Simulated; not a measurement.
## Na$_{3}$ClO at -1.1 GPa (stress–strain coefficients): relaxed-ion elastic tensor

Method: DFT PBEsol, scalar-relativistic, plane waves, PAW. Plane waves to 420 eV; Γ-centred k mesh 6×6×6; fixed occupations. No spin polarisation.

The cell is fixed (symmetry leaves no force on the atoms) and stands under -1.1 GPa:
```yaml
crystal:
  lattice:
    - [4.52630, 0.00000, 0.00000]
    - [0.00000, 4.52630, 0.00000]
    - [0.00000, 0.00000, 4.52630]
  atoms:
    - { symbol: Cl, position: [0.00000, 0.00000, 0.00000] }
    - { symbol: O, position: [0.50000, 0.50000, 0.50000] }
    - { symbol: Na, position: [0.50000, 0.50000, 0.00000] }
    - { symbol: Na, position: [0.50000, 0.00000, 0.50000] }
    - { symbol: Na, position: [0.00000, 0.50000, 0.50000] }
```

The cell is the ideal cubic antiperovskite prototype; whether it is the stable structure of this composition wasn't checked.

(1) Give the relaxed-ion elastic constants (GPa, Voigt order xx yy zz yz xz xy, on the axes of the cell above).

(2) Is the crystal stable against homogeneous strain?

(3) And the moduli of a polycrystal (Hill averages)?

## Answers

(1)
C11 = 65.8, C12 = 12.3, C13 = 12.3, C22 = 65.8, C23 = 12.3, C33 = 65.8, C44 = 19.2, C55 = 19.2, C66 = 19.2 GPa; the others vanish.

(2) Yes: the least eigenvalue of the tensor is 19.3 GPa.

(3) B = 30 GPa, G = 22 GPa, E = 53 GPa, ν = 0.21.

Cost: 1 run of about 0.78 core-minutes, on Arm Neoverse N1 (shared hosts).